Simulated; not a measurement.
# Notes on GdAgGe

```
Gd Ag Ge
1.0
     7.53860    0.00589    0.16196
    -3.76420    6.40722   -0.03460
     0.09570    0.03164    4.25044
Gd Ag Ge
3 3 3
Direct
  0.41726 0.99852 0.00085
  0.57473 0.57685 0.99605
  0.00050 0.41801 0.99371
  0.74123 0.00199 0.48453
  0.25808 0.26299 0.50505
  0.00671 0.75961 0.49628
  0.67250 0.33390 0.48590
  0.34789 0.68166 0.50328
  0.00630 0.00506 0.99275
```

Method: LDA, no spin polarisation; PAW, plane waves to 420 eV, 3×3×4 (shifted by 0.5, 0.5, 0.5 steps) mesh, fermi-dirac occupations (width 0.1 eV), atoms fixed.

(1) What do density and ELF say about some of the short contacts?

(2) Is the cell too large or too small?

(3) Is there a gap?

(4) Which atom feels the largest force, and which way?

(5) Which element gives electrons and which takes them?

Origin: a strained cell with displaced atoms, so it need not be a known compound. Caveats: no spin polarisation, so a magnetic state may lie lower; open f shell without moments; the k mesh is coarse if the cell is a metal.

## Answers

(1) Ag–Ge at 2.70 Å: least valence density 0.31 e/Å³ and ELF 0.37 there. Gd–Ge at 2.98 Å: least valence density 0.21 e/Å³ and ELF 0.23 there. Gd–Ag at 3.14 Å: least valence density 0.16 e/Å³ and ELF 0.14 there. These are pseudo-fields; inside the PAW spheres they differ from the all-electron ones.

(2) The pressure is -8.9 GPa (compression positive), so with the atoms held at these fractions the cell would first shrink. The principal stresses -10.6, -9.4, -6.7 GPa differ, so its shape would change too.

(3) It is a metal, with about 80 states/eV a cell as the mean within 0.25 eV of the Fermi level, mostly Gd f (95 %).

(4) The largest is on Ge8: 0.46 eV/Å, components (-0.22, -0.40, -0.06). It makes 166° with the line to a nearest neighbour, Ag4 at 2.70 Å, pointing away from it.

(5) Bader charges in e: Gd +1.26, Ag -0.48, Ge -0.96 to -0.45. In the mean Gd gives up most and Ge takes most.

Time and hardware: the run behind this (9 atoms in its input) took 2.5 min of wall time on one thread (processor not recorded). The program was a development build.
